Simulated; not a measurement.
These are results of DFT PBE, scalar-relativistic, plane waves, PAW, not measurements. The screen uses 420 eV, coarse Γ-centred meshes (up to 0.6 Å⁻¹ on the start cell), Gaussian smearing of 0.2 eV, tolerances of 0.08 eV/Å and 0.8 GPa and 16 steps at most, with the symmetry of each start kept. No spin polarisation. Energies are free energies per atom, good to about 0.1 eV/atom between metallic cells, end volumes are rough, and groups of ends are read at 0.1 Å.

Two unrelaxed guesses for TaTi₄:

A.

```yaml
crystal:
  lattice:
    - [-2.63701, 2.63701, 2.77377]
    - [2.63701, -2.63701, 2.77377]
    - [2.63701, 2.63701, -2.77377]
  atoms:
    - { symbol: Ti, position: [0.00000, 0.70856, 0.70856] }
    - { symbol: Ti, position: [0.00000, 0.29144, 0.29144] }
    - { symbol: Ti, position: [0.70856, 0.00000, 0.70856] }
    - { symbol: Ti, position: [0.29144, 0.00000, 0.29144] }
    - { symbol: Ta, position: [0.50000, 0.50000, 0.00000] }
```

B.

```yaml
crystal:
  lattice:
    - [4.15443, 0.00000, 0.00000]
    - [0.00000, 4.15443, 0.00000]
    - [0.00000, 0.00000, 4.15443]
  atoms:
    - { symbol: Ti, position: [0.21360, 0.21360, 0.21360] }
    - { symbol: Ti, position: [0.78640, 0.78640, 0.21360] }
    - { symbol: Ti, position: [0.78640, 0.21360, 0.78640] }
    - { symbol: Ti, position: [0.21360, 0.78640, 0.78640] }
    - { symbol: Ta, position: [0.50000, 0.50000, 0.50000] }
```

Task: Does the order of the two change on relaxation?

Result: As given, A is lower by 1.00 eV/atom. Relaxed, A is lower by 0.87 eV/atom, so the order holds. A goes from I4/mmm at 15.4 Å³/atom to I4/mmm at 17.5 Å³/atom and gains 0.65 eV/atom. B goes from P-43m at 14.3 Å³/atom to P-43m at 19.6 Å³/atom and gains 0.78 eV/atom. The closest pair in A goes from Ti–Ti at 2.17 Å to Ti–Ti at 2.57 Å. The closest pair in B goes from Ta–Ti at 2.06 Å to Ta–Ti at 2.38 Å. At the end: counting all near atoms (those within 1.25 times the shortest distance at each site; a plus sign parts nearer from farther groups), A has Ta 8+8, Ti 9 and B has Ta 4, Ti 1+3.

Spin–orbit coupling, which can matter for Ta, is left out.

Of two of the runs behind this (PBE cell relaxation; inputs of 5 atoms), the shorter took 28 s of wall time and the longer 38 s, on one thread of Intel Xeon at 2.7 GHz. Launch command: `dft run input.yaml --threads 1 --pin off --max-ram 2560MiB --backend cpu --events-out ev --progress --plain --runs-dir out`. The hosts were shared with other jobs. The program was a development build.
